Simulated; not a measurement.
# YbPb (CuAu type): zero-pressure volume and bulk modulus with r²SCAN + D3(BJ)-ATM

The task here is to estimate one member of a computed series from the others.

Program: an electronic-structure code. Level of theory: DFT r²SCAN + D3(BJ)-ATM, scalar-relativistic, plane waves, PAW. These are calculated values, not measurements.

1 further run of the same task is left out (set aside as unsound or not needed).

### The starting structure

Symmetry: P4/mmm, No. 123, tetragonal system. Conventional cell: a = 3.548 Å, b = 3.548 Å, c = 4.563 Å, α = 90.00°, β = 90.00°, γ = 90.00°. Yb (site symmetry 4/mmm) is surrounded by 8 Pb at 3.39 Å and 4 Yb at 3.55 Å. Pb (site symmetry 4/mmm) is surrounded by 8 Yb at 3.39 Å and 4 Pb at 3.55 Å.

Coordinates:

```
CELL_PARAMETERS angstrom
3.54794 0.00000 0.00000
0.00000 3.54794 0.00000
0.00000 0.00000 4.56327
ATOMIC_POSITIONS crystal
Yb 0.00000 0.00000 0.00000
Pb 0.50000 0.50000 0.50000
```

An earlier run on this cell at PBE gave 0.77 GPa at 28.721 Å³/atom (8×8×6 mesh), a metal on this mesh.

The first run:

input.yaml reads:

```yaml
crystal:
  lattice:
    - [3.5479387228, 0.0, 0.0]
    - [0.0, 3.5479387228, 0.0]
    - [0.0, 0.0, 4.5632663618]
  atoms:
    - { symbol: Yb, position: [0.0, 0.0, 0.0] }
    - { symbol: Pb, position: [0.5, 0.5, 0.5] }
basis:
  ecutwfc: 500
  ecutrho_ratio: 4
kpoints:
  mp_grid: { grid: [8, 8, 6] }
hamiltonian:
  xc: r2scan
  dispersion: d3bjatm
scf:
  occupations: { method: gaussian, width: 0.05 }
output:
  forces: true
  stress: true
  eigenvalues: true
relax:
  f_tol: 0.02
  max_steps: 40
  cell: { stress_tol: 0.2, fix: [volume] }
```

Started as:

```sh
dft run input.yaml --threads 4 --pin off --max-ram 6144MiB --backend cpu --events-out ev --progress --plain --runs-dir out
```

Steps of the session up to this table: At the given cell; Stepping to 28.434 Å³/atom; Stepping to 27.736 Å³/atom; Volume × 0.98 of the new zero; Volume × 1.02 of the new zero; Volume × 0.96 of the new zero; Volume × 1.04 of the new zero.

One table of the session follows, with a row left open; its other results are not shown here.

| volume (Å³/atom) | energy (meV/atom) | pressure (GPa) |
| --- | --- | --- |
| 26.626 | 6.87 | 2.06 |
| 27.181 | 1.73 | 0.99 |
| 27.736 | 0.00 | 0.02 |
| 28.290 | ? | ? |
| 28.845 | 5.84 | -1.69 |

Estimate the missing values for volume (Å³/atom) = 28.290.

Worked estimate for «energy (meV/atom)». A straight line through the neighbours (27.736, 0.00) and (28.845, 5.84) gives 0.00 + (5.84 − 0.00) × (28.290 − 27.736) / (28.845 − 27.736) = 2.92; a parabola fitted to 3 rows on both sides gives 1.37.

The run gave: energy (meV/atom): 1.48; pressure (GPa): -0.89. In «energy (meV/atom)» the line misses by +1.44 and the parabola by -0.11.

volume (Å³/atom), energy (meV/atom) and a bar:
```
    26.63        6.9 ##############################
    27.18        1.7 ########
    27.74        0.0 
    28.29        1.5 ######
    28.85        5.8 #########################
```

Limits of these values: Spin–orbit coupling is left out, though the cell holds Pb; in elements this heavy it can shift levels and gaps by tenths of an eV.

Cost: 8 of the runs behind this (inputs of 2 atoms) took 3.8 to 9.8 s of wall time each (median 7.3 s), on 4 threads of Intel Xeon Platinum 8488C (Sapphire Rapids). Of these: PBE fixed-volume relaxation, 3.8 s. The hosts were shared, and the program was a development build.
